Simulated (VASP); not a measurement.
**VASP 6.6.1 run: Be$_{2}$C**

INCAR

```
ISIF = 2
PREC = Accurate
NSW = 0
ISMEAR = -1
METAGGA = MBJ
NBANDS = 11
LWAVE = .FALSE.
IBRION = -1
SIGMA = 0.02
NELM = 91
LCHARG = .FALSE.
ENCUT = 520
LASPH = .TRUE.
LREAL = .FALSE.
EDIFF = 1E-7
IVDW = 12
```

KPOINTS

```
KPOINTS created by Atomic Simulation Environment
0
Gamma
10 10 10
0 0 0
```

POSCAR

```
C  Be
 1.0000000000000000
     0.0000000000000000    2.2036953512999999    2.1598125988999999
     2.2036953512999999    0.0000000000000000    2.1598125988999999
     2.2036953512999999    2.2036953512999999    0.0000000000000000
 C   Be
   1   2
Cartesian
  0.0000000000000000  0.0000000000000000  0.0000000000000000
  1.1018476756499997  1.1018476756499997  1.0799062994499997
  3.3055430269499992  3.3055430269499992  3.2397188983499987
```

The recommended PBE PAW datasets give the neutral cell 8 valence electrons.

Command

```
mpirun -np 1 vasp_std
```

Task: Predict the outcome of this run.

Result: VASP stopped before the first electronic step.

Standard output (part)

```
POSCAR found type information on POSCAR C Be
 POSCAR found :  2 types and       3 ions
|     EEEEEEE  RRRRRR   RRRRRR   OOOOOOO  RRRRRR      ###     ###     ###     |
|     E        R     R  R     R  O     O  R     R     ###     ###     ###     |
|     E        R     R  R     R  O     O  R     R     ###     ###     ###     |
|     EEEEE    RRRRRR   RRRRRR   O     O  RRRRRR       #       #       #      |
|     E        R    R   R    R   O     O  R    R      ###     ###     ###     |
|     EEEEEEE  R     R  R     R  OOOOOOO  R     R     ###     ###     ###     |
|     Unsupported xc functional, please specify VDW_S6, VDW_S8, VDW_A1        |
|     and VDW_A2 in the INCAR file.                                           |
|       ---->  I REFUSE TO CONTINUE WITH THIS SICK JOB ... BYE!!! <----       |
```

Time and hardware: the VASP run behind this (3 atoms in its input) lasted 0.8 s of wall time on one MPI rank of Intel Xeon Platinum 8488C. The host was shared with other jobs.
